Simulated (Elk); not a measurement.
**Sb (bcc type) with the speed of light scaled**

```yaml
crystal:
  lattice:
    - [-1.91293, 1.91293, 1.91293]
    - [1.91293, -1.91293, 1.91293]
    - [1.91293, 1.91293, -1.91293]
  atoms:
    - { symbol: Sb, position: [0.00000, 0.00000, 0.00000] }
```

This is a prototype cell at a chosen volume, and whether it is the ground state is a separate question.

All numbers are PBE results (scalar-relativistic) from Elk 11.2.3 (with local patches), with a Γ-centred 14×14×14 k mesh, Fermi–Dirac smearing of 0.082 eV, R·Kmax = 7.5, lmax = 8, sphere radii Sb 2.60 bohr, no spin polarisation. Methods: all-electron APW+lo with Dirac cores.

Spin–orbit coupling is left out of the bands (the Dirac cores keep it), which matters for the heavy atoms. Elk's basis wasn't converged run by run.

The speed of light is multiplied by the factor in the first column at a fixed cell: 100 is the non-relativistic limit, and factors under 1 make relativity stronger than in nature. Core levels are depths below the Fermi level (valence top where gapped); d and s states are counted within 12 eV under the Fermi level.

```csv
c/c0,"N(EF), interpolated DOS (states/eV/atom)",Sb 4s (eV),Sb 4p splitting (eV),filled s in the sphere (e),"sphere electrons − Z, Sb"
0.9,0.67,147.3,10.86,1.44,-2.132
1,0.67,144.4,8.59,1.43,-2.155
1.5,0.66,138.1,3.61,1.40,?
3,0.66,134.6,0.87,1.37,-2.240
100,0.66,133.4,0.00,1.36,-2.251
```

Question: Give the missing entry: row "1.5", column "sphere electrons − Z, Sb".

Answer: -2.208.

Run times: 5 timed runs behind this needed 14 s of wall time each, on one thread of Arm Neoverse V2. Launch command: `OMP_NUM_THREADS=1 elk`. The hosts were shared, so the times are rough.
